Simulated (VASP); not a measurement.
Set up this calculation in VASP 6.6.1, as the native input.

- Task: single point
- Functional: PBE
- Dispersion: D3(BJ)
- Potentials or basis: VASP PAW PBE potentials, release 64 (Zn, S)
- Cutoff: 520 eV
- k mesh: 9 × 9 × 1
- Occupations: gaussian, width 0.02 eV
- Spin: no spin polarisation
- Dipole correction: yes
- Further INCAR settings: ALGO = Normal; EDIFF = 1e-06; NBANDS = 16

The structure of ZnS lies in POSCAR:

```
ZnS
1.0
    3.8698825579      0.0000000000      0.0000000000
   -1.9349412790      3.3514166048      0.0000000000
    0.0000000000      0.0000000000     28.0000000000
Zn S
1 1
Direct
    0.3333333333      0.6666666667      0.5000325649
    0.6666666667      0.3333333333      0.4999674351
```

The cell was built by a generator and needn't be a form met in nature.

These files were run (other wordings do the same):

INCAR

```
PREC = Accurate ; ENCUT = 520
EDIFF = 1E-6 ; ISMEAR = 0
SIGMA = 0.02 ; LREAL = False
LASPH = True ; NELM = 100
ALGO = Normal ; ISIF = 2
LWAVE = False ; LCHARG = False
LDIPOL = True ; IDIPOL = 3
DIPOL = 0.5 0.5 0.500 ; GGA = PE
IVDW = 12 ; NBANDS = 16
```

KPOINTS

```
Automatic mesh
0
Gamma
  9 9 1
```

Potentials or basis: VASP PAW PBE potentials, release 64 (Zn, S).

The run is started by

```bash
$ cat potpaw_PBE.64/Zn/POTCAR potpaw_PBE.64/S/POTCAR > POTCAR
$ mpirun -np 1 vasp_std > vasp.out
```

Results of the run:

| Property | Result |
| --- | --- |
| Band gap on the k mesh | 2.60 eV, direct |
| Dispersion energy per atom | -0.129 eV |

Run time: 81 s on 1 thread of Intel(R) Xeon(R) Platinum 8488C (Sapphire Rapids) (shared host), peak memory 0.46 GiB.
